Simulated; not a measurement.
**Energy ranking of TmZnS3 structures**

Method: DFT PBE, scalar-relativistic, plane waves, PAW, and for the lanthanide a 4f-in-core norm-conserving potential. Settings: cutoff 690 eV, Γ-centred meshes spaced at most about 0.3 Å⁻¹, and about 0.25 Å⁻¹ or finer for metals (2π included), Gaussian smearing. No spin polarisation.

The zero of energy is the elements' standard structures at the same level; no fitted shifts are applied.

All energies are static (0 K, no zero-point motion). Only the structures computed here compete, so a lower one can exist. In P4/mmm at 28.4 Å³/atom, P4/mmm at 21.3 Å³/atom, Pm-3m at 20.0 Å³/atom, P6/mmm, Pm-3m at 27.5 Å³/atom an odd number of valence electrons (the lanthanide is held trivalent, its 4f shell in the core) allows no gap without spin; another valence of the lanthanide, a larger cell or a magnetic state could open one. The reference form of S is held partly by dispersion forces, which this level lacks.

Invented guesses were relaxed alike, and ends that match in structure were merged. ΔE counts from the first row. Coordination counts S atoms around Tm and Zn (those within 1.25 times the shortest such distance or 1.15 times the sum of covalent radii, 1.27 where that leaves under three; the shortest distance is added where it exceeds 1.18 times the sum of covalent radii). The ends were matched against large subsets of the Crystallography Open Database and the Materials Project, so a missing match doesn't prove that a structure is unreported.

```tsv
#	reached from	type and space group	atoms	Å³/atom	coordination	ΔE (meV/atom)	gap on mesh (eV)	in databases
1	CsEuCl3 type (P4mm), changed on relaxing	P4/mmm (No. 123)	5	28.4	Tm 6, Zn 4	0	0.00	no match
2	random cell	P4/mmm (No. 123)	5	21.3	Tm 6, Zn 8 from 2.9 Å	50	0.00	no match
3	Sc3AlC type (Pm-3m)	cubic perovskite, Pm-3m (No. 221)	5	20.0	Tm 12, Zn 6	198	0.00	no match
4	random cell	P6/mmm (No. 191)	5	30.4	Tm 6, Zn 12 from 4.1 Å	444	0.00	no match
5	Cr3IrN type (P4/mmm), changed on relaxing	cubic perovskite, Pm-3m (No. 221)	5	27.5	Tm 6, Zn 12 from 3.6 Å	478	0.00	no match
```

The lowest: Space group P4/mmm (No. 123), tetragonal, a = 5.203 Å, c = 5.252 Å. Tm is surrounded by 6 S at 2.60–2.63 Å; Zn is surrounded by 4 S at 2.60 Å; S on a site of symmetry 4/mmm is surrounded by 2 Tm at 2.63 Å; around S on a site of symmetry mmm lie 2 Tm at 2.60 Å and 2 Zn at 2.60 Å. Its energy over the elements is −0.73 eV/atom. It lies below the elements, which doesn't yet make it stable against other compounds or structures. An observed structure of this formula, if there is one, may be missing.

```
Tm Zn S
1.0
     5.20332    0.00000    0.00000
     0.00000    5.20332    0.00000
     0.00000    0.00000    5.25202
Tm Zn S
1 1 3
Direct
  0.50000 0.50000 0.00000
  0.00000 0.00000 0.00000
  0.50000 0.50000 0.50000
  0.00000 0.50000 0.00000
  0.50000 0.00000 0.00000
```

The second: Space group P4/mmm (No. 123), tetragonal, a = 3.665 Å, c = 7.935 Å. Tm has 6 S at 2.59–2.68 Å; Zn is surrounded by 8 S at 2.89 Å; S on a site of symmetry 4mm has 1 S at 2.57 Å, 1 Tm at 2.68 Å and 4 Zn at 2.89 Å; S on a site of symmetry 4/mmm has 4 Tm at 2.59 Å. Counting S atoms around Tm and Zn, the first has Tm 6, Zn 4 and the second has Tm 6, Zn 8 from 2.9 Å. Cells relaxed within their symmetry can be saddle points. Some types were kept out of the candidates beforehand, so the set may lack a known form.

The lanthanide is trivalent by construction, without f bands, f moments or other valences. The reference runs of the other elements, and any phases without the lanthanide, used 420 eV, which shifts energies against them by under 10 meV/atom. The lanthanide's reference is the lowest of its hcp, dhcp and fcc cells.
